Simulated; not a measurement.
How far is this MgS from the hull?

Theory: DFT PBE+D3(BJ), scalar-relativistic, plane waves, PAW. All cells share a 420 eV cutoff and Γ-centred k meshes spaced at most about 0.3 Å⁻¹ (2π included). No spin polarisation.

Formation energies are uncorrected and refer to the elements' standard structures at the same level.

Temperature and zero-point effects are left out.

The competitors are the elements and 2 reference phases of this chemical system (from databases or known types: MgS, MgS2), relaxed at the same level; other known phases may be missing.

The candidate was reached from: sheets of the CuS type stacked in turn.

```cif
data_structure
_symmetry_space_group_name_H-M 'P6_3mc'
_symmetry_Int_Tables_number 186
_cell_length_a 3.9913
_cell_length_b 3.9913
_cell_length_c 12.9119
_cell_angle_alpha 90.000
_cell_angle_beta 90.000
_cell_angle_gamma 120.000
_cell_volume 178.13
loop_
_atom_site_label
_atom_site_type_symbol
_atom_site_symmetry_multiplicity
_atom_site_Wyckoff_symbol
_atom_site_fract_x
_atom_site_fract_y
_atom_site_fract_z
_atom_site_occupancy
Mg1 Mg 2 b 0.66667 0.33333 0.03825 1
Mg2 Mg 2 a 0.00000 0.00000 0.28733 1
S1 S 2 b 0.66667 0.33333 0.22688 1
S2 S 2 a 0.00000 0.00000 0.97650 1
```

Problem. Is it stable, and against what?

Solution. Not the lowest form: another structure of the same formula lies lower. Its formation energy is -1.460 eV/atom. The lowest competing phase at this composition is this:

```
phase      space group             source  share of atoms  ΔE_f (eV/atom)
  MgS  Fm-3m (No. 225)  Materials Project          1.0000          -1.557
```

The candidate lies 97 meV/atom above this phase. The candidate matches no cell in the subsets of the Crystallography Open Database and the Materials Project at hand. It is metastable at best. Checks: no imaginary mode on a 2×2×1 q mesh.
